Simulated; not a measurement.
Method: DFT PBE, scalar-relativistic, plane waves, PAW. Settings: cutoff 420 eV, Γ-centred meshes spaced at most about 0.3 Å⁻¹, and about 0.25 Å⁻¹ or finer for metals (2π included), Gaussian smearing. Spin is collinear.

Each guess is relaxed in cell and atoms at zero pressure, on a coarse mesh first where it starts far from rest and then on a converged one. The steps can't lower the symmetry of the start, but it can rise. Energies are static (0 K, no zero-point motion).

Two unrelaxed guesses for ScAl4N:

A.

Space group P-6m2 (No. 187). a = 5.133 Å, b = 5.133 Å, c = 4.050 Å, α = 90.00°, β = 90.00°, γ = 120.00°
| atom | site | symmetry | x | y | z |
| --- | --- | --- | --- | --- | --- |
| Sc | 1a | -6m2 | 0.0000 | 0.0000 | 0.0000 |
| Al | 1c | -6m2 | 0.3333 | 0.6667 | 0.0000 |
| Al | 3k | mm2 | 0.6647 | 0.8324 | 0.5000 |
| N | 1e | -6m2 | 0.6667 | 0.3333 | 0.0000 |

B.

Space group F-43m (No. 216). a = 7.584 Å, b = 7.584 Å, c = 7.584 Å, α = 90.00°, β = 90.00°, γ = 90.00°
```tsv
atom	site	symmetry	x	y	z
Sc	4c	-43m	0.2500	0.2500	0.2500
Al	16e	.3m	0.1460	0.3540	0.6460
N	4a	-43m	0.0000	0.0000	0.0000
```

Task: Which guess leads to the lower structure, and by how much?

Result: B ends lower, by 0.68 eV/atom. A: P-6m2 at 15.4 Å³/atom → P-6m2 at 19.2 Å³/atom; B: F-43m at 18.2 Å³/atom → F-43m at 21.5 Å³/atom. The shortest distance is 2.54 Å (Al–Al) in the end of A and 1.88 Å (Al–N) in the end of B. End of A. Conventional cell: a = 5.092 Å, c = 5.140 Å. Al on a site of symmetry -6m2 is surrounded by 3 N at 2.94 Å, 3 Sc at 2.94 Å and 6 Al at 2.96 Å; Sc is surrounded by 3 N at 2.94 Å and 9 Al at 2.94–2.96 Å; N has 3 Al at 2.94 Å and 3 Sc at 2.94 Å; 1 more site not described. End of B. Conventional cell: a = 8.022 Å. Sc is surrounded by 12 Al at 3.35 Å and 4 N at 3.47 Å; Al is surrounded by 1 N at 1.88 Å, 3 Al at 2.61 Å, 3 Al at 3.07 Å and 3 Sc at 3.35 Å; N is surrounded by 4 Al at 1.88 Å and 4 Sc at 3.47 Å.

Ends held by symmetry can be saddle points. Neither end is the lowest form computed: that has space group R3m (No. 160) and lies 155 meV/atom below the better end. Even the lowest of the cells shown lies +0.14 eV/atom against the elements. Another magnetic order may lie lower. Some types were kept out of the candidates beforehand, so the set may lack a known form.
